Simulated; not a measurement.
A band-structure calculation of an ordered 6-atom cell of Al₃Sb₂P on the zincblende lattice (Imm2) with a PAW code, at the level PBE. The cell was relaxed beforehand with r2SCAN.

Input file:
```yaml
crystal:
  lattice:
    - [-2.0993490834, 6.2986734253, 2.9648905775]
    - [2.0993490834, -6.2986734253, 2.9648905775]
    - [2.0993490834, 6.2986734253, -2.9648905775]
  atoms:
    - { symbol: P, position: [0.0028993196, 0.0028993196, 0.0] }
    - { symbol: Al, position: [0.216588823, 0.716588823, 0.5] }
    - { symbol: Sb, position: [0.3332560248, -0.0020630216, 0.3353190464] }
    - { symbol: Al, position: [0.6142393949, 0.7673189502, 0.8469204447] }
    - { symbol: Sb, position: [0.6626179321, -0.0020630216, 0.6646809536] }
    - { symbol: Al, position: [0.9203985055, 0.7673189502, 0.1530795553] }
kpoints:
  mp_grid: { grid: [8, 8, 8] }
  band_path:
    path:
      - [[0.0, 0.0, 0.0], [0.5, -0.5, 0.5], [0.2777722550627, -0.2777722550627, 0.7222277449373]]
      - [[-0.2777722550627, 0.2777722550627, 0.2777722550627], [0.0, 0.0, 0.0], [0.3053935457522, 0.3053935457522, -0.3053935457522]]
      - [[0.6946064542478, -0.3053935457522, 0.3053935457522], [0.5, -0.5, 0.5]]
      - [[0.0, 0.0, 0.0], [-2.235761365255e-17, 0.5, 2.235761365255e-17], [0.25, 0.25, 0.25], [0.5, 1.298188280816e-17, 2.235761365255e-17], [0.0, 0.0, 0.0], [-1.163544429007e-17, 1.163544429007e-17, 0.5], [0.25, 0.25, 0.25]]
    npoints: 10
hamiltonian:
  xc: pbe
scf:
  occupations: { method: fermi_dirac, width: 0.02 }
  n_extra_bands: 5
output:
  forces: true
  stress: true
  eigenvalues: true
```

Command: `dft run input.yaml --threads 4 --pin off --max-ram 6451MiB --backend cpu --events-out ev --progress --plain --runs-dir out`.

Task: It took 18 s on 4 threads of Arm Neoverse V1, with other jobs on the host. What peak of host memory did it reach?

Result: About 0.63 GiB.

What the program printed (shortened):
```
scf.n_extra_bands = 5 over 22 filled bands (N_el = 44.0): the run solves 27 bands
Functional definition: PBE
Crystal: 6 atoms, lattice volume = 156.820 Å³
Basis set: ecut = 420 eV, 3027 PW (Γ), FFT grids on a1+a2, a2+a3, a3
Symmetry: 4 space group operations
Space group: Imm2 (ITA 44)
k-points: 95 of 512 (time reversal used)
SCF converged after 7 iterations
Free energy (F): -15338.871316 eV
Fermi energy:    6.609876 eV
--- Forces (eV/Å), atoms counted from 1 ---
  atom   1  P       0.00000      0.00000      0.03603
  atom   2  Al      0.00000      0.00000    -0.06055
  atom   3  Sb      0.00000    -0.01130    -0.01484
  atom   4  Al      0.00000      0.03071      0.02710
  atom   5  Sb      0.00000      0.01130    -0.01484
  atom   6  Al      0.00000    -0.03071      0.02710
--- Stress (GPa, compression-positive) ---
        1.186903       0.000000       0.000000
        0.000000       1.247596       0.000000
        0.000000       0.000000       1.265799
  P = ⅓ Tr σ = 1.2334 GPa (12.334 kbar)
```

Levels along the path, in eV from the valence top (v1 is the last filled band, c1 the first empty one):
```csv
point,distance (1/Å),v1,c1
Γ,0.00,0.00,1.08
·,0.25,0.00,1.10
X,0.50,-0.02,0.90
·,0.83,-1.32,1.51
F₀,1.16,-1.25,1.26
Σ₀,1.16,-1.25,1.26
·,1.50,-0.64,2.46
·,1.91,-0.26,1.25
Γ,2.00,0.00,1.08
·,2.25,-0.44,1.55
·,2.58,-0.59,1.23
Λ₀,2.64,-0.46,1.07
G₀,2.64,-0.46,1.07
·,2.77,-0.25,0.95
·,2.97,-0.04,0.91
X,3.05,-0.02,0.90
Γ,3.05,0.00,1.08
·,3.24,-0.35,1.65
·,3.70,-0.86,1.60
R,3.97,-1.07,1.44
·,4.02,-1.13,1.51
·,4.15,-1.24,2.05
W,4.22,-1.32,2.34
·,4.37,-1.11,2.33
·,4.74,-0.91,2.13
S,4.97,-0.66,1.28
·,5.09,-0.65,1.45
·,5.38,-0.19,1.34
Γ,5.55,0.00,1.08
·,5.71,-0.38,1.59
·,6.11,-1.11,1.70
T,6.34,-1.60,1.02
·,6.45,-1.57,1.19
·,6.71,-1.44,2.21
W,6.87,-1.32,2.34
```

With PBE the valence top lies at Γ–X (0.25 of the way from Γ) and the conduction bottom at X, 0.90 eV higher; the smallest vertical gap, at X, is 0.92 eV. Least and direct gap differ so little that the kind isn't settled. The mean pressure at these positions is +1.23 GPa, compression counted positive. The largest force is 0.06 eV/Å.

Note: simulated data, non-magnetic, for a generated structure that need not be the stable one.

No spin-orbit coupling is included; it can move band edges with weight on the heavy atoms by tenths of an eV.
